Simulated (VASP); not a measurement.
Runs of VASP 6.6.1 on VSe. It takes space group F-43m (No. 216, cubic). Conventional cell: a = 6.053 Å, b = 6.053 Å, c = 6.053 Å, α = 90.00°, β = 90.00°, γ = 90.00°. V (site symmetry -43m) is surrounded by 4 Se at 2.62 Å. Se (site symmetry -43m) is surrounded by 4 V at 2.62 Å. The cell comes from a database or a generator and needn't be the stable form of this composition.

```csv
spin,U,fixed moment (μB),gap on the mesh (eV),pressure (GPa),moment (μB)
"collinear, ferromagnetic start",V d U = 2 eV,3,-,-7.1,3.00
"collinear, random start",V d U = 2 eV,-,none,-7.1,3.00
"collinear, ferromagnetic start",V d U = 4 eV,1,-,-6.9,1.00
"collinear, random start",V d U = 4 eV,-,none,(a),3.00
"collinear, ferromagnetic start",V d U = 2 eV,-,none,-7.1,3.00
```

Alike in all rows: task single point; level PBEsol+U; potentials or basis VASP PAW PBE potentials, release 64 (V_sv, Se); cell as given; k mesh 5 × 5 × 5; cutoff (eV) 520; smearing gaussian 0.05 eV.

Fill in the values left out.

(a) -5.5.

Caveats: the PAW data sets were made with another functional, which shifts forces and pressure a little; the total moment is fixed, so each spin has its own Fermi level (some runs).

A k mesh can miss the band edges, and the runs leave out spin-orbit coupling on Se.

A gap of «none» marks a metal or a gap under the smearing width.

Time and hardware: 5 timed runs behind this (PBEsol+U single point; inputs of 2 atoms) took 20 to 53 s of wall time each (median 33 s), on one MPI rank of Intel Xeon Platinum 8259CL (Skylake/Cascade Lake). Launch command: `mpirun -np 1 vasp_std > vasp.out`. The hosts were shared with other jobs.
